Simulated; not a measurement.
Trial structures of Ti3Ge2: starts and ends

Level of theory: DFT PBE, scalar-relativistic, plane waves, PAW. All cells share a 420 eV cutoff and Γ-centred k meshes spaced at most about 0.3 Å⁻¹ (about 0.25 or finer for metals, 2π included). Collinear spin in cells that started with moments and kept them past the coarse steps, no spin elsewhere.

Each guess was relaxed in cell and atoms at zero pressure, within the symmetry of its start. Temperature and zero-point effects are left out. Coordination counts Ge atoms around Ti (those within 1.25 times the shortest such distance or 1.15 times the sum of covalent radii, 1.27 where that leaves under three; a plus sign parts nearer from farther groups; a slash parts the counts of unlike sites).

```tsv
guess	made from	start group	V start (Å³/atom)	end group	V end (Å³/atom)	coordination at the end	gap on mesh (eV)	E over the lowest end (meV/atom)
1	Al3Cu2 type	P-3m1	16.3	P-3m1	18.0	Ti 5/6	0	0
2	Mg3P2 type	Pn-3m	18.5	Pn-3m	21.3	Ti 4	0	345
3	random cell	Pm-3m	17.8	Pm-3m	20.4	Ti 2+4	0	670
4	Li3In2 type	R-3m	18.4	?	?	?	?	?
```

Guess 4 as it starts:

```
Ti Ge
1.0
     2.34190    1.35209    4.84689
    -2.34190    1.35209    4.84689
     0.00000   -2.70419    4.84689
Ti Ge
3 2
Cartesian
  0.0000 0.0000 0.0000
  0.0000 0.0000 5.8017
  0.0000 0.0000 8.7389
  0.0000 0.0000 11.5540
  0.0000 0.0000 2.9867
```

Task: Fill in the missing row: what does this guess relax into, and where does it rank?

Result: It ends in Ti and Ge ordered on bcc sites, space group R-3m (No. 166), with a = 4.629 Å, c = 13.366 Å, 16.5 Å³/atom and no gap. It lies 199 meV/atom over the lowest end, above guess 1 and below guess 2. Counting Ge atoms around Ti, this end has Ti 1+3/2+6 and the lowest (guess 1) has Ti 5/6.

```cif
data_structure
_symmetry_space_group_name_H-M 'R-3m:H'
_symmetry_Int_Tables_number 166
_cell_length_a 4.6288
_cell_length_b 4.6288
_cell_length_c 13.3658
_cell_angle_alpha 90.000
_cell_angle_beta 90.000
_cell_angle_gamma 120.000
_cell_volume 248.00
loop_
_atom_site_label
_atom_site_type_symbol
_atom_site_symmetry_multiplicity
_atom_site_Wyckoff_symbol
_atom_site_fract_x
_atom_site_fract_y
_atom_site_fract_z
_atom_site_occupancy
Ti1 Ti 3 a 0.00000 0.00000 0.00000 1
Ti2 Ti 6 c 0.66667 0.33333 0.72866 1
Ge1 Ge 6 c 0.00000 0.00000 0.79555 1
```

Energies over the elements count from the elements' standard structures at the same level, with no fitted energy shifts.

Task: Is the lowest end bound against the elements?

Result: Yes: its formation energy is −0.36 eV/atom. It lies below the elements, which doesn't yet make it stable against other compounds or structures.

Cells relaxed within their symmetry can be saddle points. A lower structure may well exist outside this small set. Some structure types and database cells were kept out of the candidates from the start, so a known form may be missing.

Run times: 4 of the runs behind this (PBE cell relaxation; inputs of 5 to 10 atoms) took 54 s to 14 min of wall time each, on one thread of AMD EPYC (Zen 3). Launch command: `dft run input.yaml --threads 1 --pin off --max-ram 2560MiB --backend cpu --events-out ev --progress --plain --runs-dir out`. The hosts were shared, so the times are rough. The program was a development build.
